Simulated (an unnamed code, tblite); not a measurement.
# CaClF with GFN1-xTB from a Python script

These are simulated results from tblite 0.8.0, not measurements. The cell was built from a prototype and was relaxed with r2SCAN in plane waves (unnamed code). It may be hypothetical. It is a single sheet, repeated along a and b, with vacuum along c. All runs are without spin polarisation.

In-plane lattice: a = 3.631 Å, b = 3.631 Å, γ = 120.0°; thickness between the outer nuclei 2.80 Å. Around Ca lie 3 F at 2.35 Å and 3 Cl at 2.72 Å; around F lie 3 Ca at 2.35 Å and 1 Cl at 2.80 Å; around Cl lie 3 Ca at 2.72 Å and 1 F at 2.80 Å.

tblite solves periodic systems at the zone centre alone, so the script builds a cluster of 3×3×1 conventional cells (27 atoms), which folds in a coarse mesh of k points.

Input script:

```python
import json
from ase import Atoms
from ase.build import make_supercell
from ase.units import Bohr, GPa, Hartree
from tblite.interface import Calculator

atoms = Atoms(['Ca', 'F', 'Cl'],
              cell=[[3.631324, -0.0, -0.0], [-1.815662, 3.144819, 0.0], [-0.0, -0.0, 29.96617]],
              scaled_positions=[[0.333333, 0.666667, 0.307768], [0.666667, 0.333333, 0.343391], [0.666667, 0.333333, 0.249857]],
              pbc=True)
cluster = make_supercell(atoms, [[3, 0, 0], [0, 3, 0], [0, 0, 1]])
calc = Calculator('GFN1-xTB', cluster.numbers, cluster.positions / Bohr, lattice=cluster.cell[:] / Bohr, periodic=cluster.pbc)
calc.set('temperature', 0.02 / Hartree)
calc.set('max-iter', 150)
res = calc.singlepoint()
levels = res.get('orbital-energies') * Hartree
nv = round(res.get('orbital-occupations').sum() / 2)
cells = len(cluster) // len(atoms)
out = {'energy_per_cell': res.get('energy') * Hartree / cells, 'homo': levels[nv - 1], 'lumo': levels[nv],
       'stress': (-res.get('virial') * Hartree / cluster.get_volume() / GPa).tolist(), 'charges': res.get('charges')[:len(atoms)].tolist(), 'electrons': 2 * nv / cells}
json.dump(out, open('results.json', 'w'))
for key, value in out.items():
    print(key, value)
```

Command: `python run.py`.

Output:

```
------------------------------------------------------------
  cycle        total energy    energy error   density error
------------------------------------------------------------
      1     -89.99086831000  -8.9960781E+01   8.0813910E-01
      2     -91.48424402801  -1.4933757E+00   4.2907907E-01
      3     -91.41829788513   6.5946143E-02   1.9562857E-01
      4     -90.89909047426   5.1920741E-01   2.8201689E-01
      5     -91.54661455818  -6.4752408E-01   6.4818640E-02
      6     -91.57028582610  -2.3671268E-02   4.7761214E-02
      7     -91.59193982971  -2.1654004E-02   3.7622320E-03
      8     -91.59204749324  -1.0766353E-04   1.4297620E-03
      9     -91.59206530449  -1.7811254E-05   1.0488916E-03
     10     -91.59207402213  -8.7176339E-06   5.4418401E-04
     11     -91.59207694606  -2.9239284E-06   2.6297236E-05
     12     -91.59207695253  -6.4709980E-09   7.5342876E-06
------------------------------------------------------------

energy_per_cell -276.9274847476429
homo -12.500308078318316
lumo -9.719579181063237
stress [[-0.5409149506403745, -0.0003811898799372557, 3.7326726673811656e-06], [-0.00038118987993721954, -0.5413554484514631, -2.1121851728881694e-06], [3.732672667406499e-06, -2.1121851728716455e-06, 0.26763472680873557]]
charges [0.7083607663367124, -0.4082763504439837, -0.3000803949593351]
electrons 16.0
```

The cycle table is in hartree for the whole cluster, and the lines after it are in eV (the energy for one cell). The printed stress is in GPa and positive in compression, and the pressure is its mean diagonal, here averaged over the vacuum too.

GFN1-xTB gives a gap of 2.78 eV. On the same cell, plane-wave PBE (unnamed code, 12×12×1 k points and the special points) gives a gap of 4.63 eV and r2SCAN a gap of 5.18 eV; on shared hosts these took about 16 and 38 core-seconds on the 3-atom cell. Semilocal gaps usually lie below measured ones. xTB was fitted to molecules, so gaps, charges and pressures of solids can be far off, and the gap also depends on the size of the cluster.

xTB was fitted mostly to molecules, and a small cluster samples few k points, so gaps, pressures and kinks along a curve can be far from a solid's.
